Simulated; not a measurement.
The numbers come from plane-wave PAW DFT: PBE, no spin polarisation, 420 eV, 7×7×4 Γ-centred k points, cold occupations (width 0.0183 eV). Nothing was relaxed. The cell carries a charge of +1 e on a uniform background.

Computed maps in the lattice plane spanned by a (left to right, 3.73 Å, 11 points from zero) and b (bottom to top, 3.73 Å, 11 points from zero), 90° apart, at height 0.000 along c. The fields are smooth PAW ones with compensation charges, not the true ones near nuclei.

Valence density. Digits on a logarithmic scale: 0 up to 0.03 e/Å³, each further digit a factor of 1.6, 9 from 1.3 e/Å³ up:
```
78864444688
88765555678
66667777666
44578888754
34578668754
34578668754
44578888754
66667777666
88765555678
78864444688
07864334687
```

ELF. Ten even steps from '0' (0.00) to '9' (0.82):
```
37972112797
99843553489
87448998447
32389889832
01598008951
01598008951
32389889832
87448998447
99843553489
37972112797
03983003893
```

Question: The cell is TaS$_{2}$. Which atoms lie within 0.2 Å of this plane, and where (fractions of a and b)?

Answer: S at (0.00, 0.00), S at (0.50, 0.50). The whole cell:
```xyz
6
Lattice="3.7256 0.0000 0.0000 0.0000 3.7256 0.0000 0.0000 0.0000 7.6121" Properties=species:S:1:pos:R:3 pbc="T T T"
S     0.0000    0.0000    0.0000
S     1.8628    1.8628    0.0000
S     1.8628    0.0000    4.7956
S     0.0000    1.8628    2.8165
Ta    1.8628    0.0000    2.0553
Ta    0.0000    1.8628    5.5568
```

Origin: a known structure type with other elements, at an estimated volume, so it need not be a known compound. Caveats: many states at the Fermi level without spin polarisation, so a magnetic state may lie lower; atoms or cell far from equilibrium; charged cell with a uniform background.

Run time: the run behind this (6 atoms in its input) took 49 s of wall time on one thread (processor not recorded). The program was a development build.
